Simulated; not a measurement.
This guess for Tl2Te is about to be relaxed.

```
Tl Te
1.0
     5.83867    0.00000    0.00000
    -2.91934    5.05644    0.00000
     0.00000    0.00000    3.57203
Tl Te
2 1
Direct
  0.00000 0.00000 0.50000
  0.33333 0.66667 0.00000
  0.66667 0.33333 0.50000
```

These are results of DFT PBE, scalar-relativistic, plane waves, PAW, not measurements. Cutoff 420 eV, Gaussian smearing, Γ-centred meshes. Cell and atoms relax on a converged mesh. In metals the finer mesh still leaves noise of several meV/atom or more. The steps can't lower the symmetry of their start. No spin polarisation.

A guess keeps its type if space group and coordination stay and the shape of the cell changes little (axis ratios within about 15 %, angles within 6°); the volume may change.

Question: Does this structure survive the relaxation?

Answer: It keeps its type. The symmetry stays P-6m2 (No. 187). The volume per atom shrinks by 6.8 %, from 35.2 to 32.7 Å³. The shortest distance goes from 3.37 Å (Tl–Te) to 3.29 Å (Te–Te and Tl–Tl). The ratio c/a of the conventional cell changes by a factor of 0.92. Counting neighbours within 15 % of an atom's shortest distance, the start has Te 11, Tl 11/14 and the end Te 11, Tl 11/14.

Formation energies are uncorrected and refer to the elements' standard structures at the same level.

Question: At what energy does it end?

Answer: −0.12 eV/atom. A negative formation energy is needed for stability but isn't enough: competing phases decide.

The last run used a 12×12×14 mesh (in the run's order of axes) for its 3-atom cell and Gaussian smearing of 0.10 eV. These runs have no spin–orbit coupling, which can matter for Te and Tl. The reference form of Te is held partly by dispersion forces, which this level lacks. Symmetry constrained the relaxation, so the result can be a saddle point.

In counts of neighbours, a slash parts the counts of unlike sites.

Wall-clock times with 3 atoms in the input, where recorded: PBE single point, 3 s; PBE cell relaxation (2 runs), 79 s to 7 min each. They ran on one thread of Arm Neoverse V2. Launch command: `dft run input.yaml --threads 1 --pin off --max-ram 2048MiB --backend cpu --events-out ev --progress --plain --runs-dir out`. This isn't a like-for-like benchmark. The hosts were shared, so the times are rough. The program was a development build.
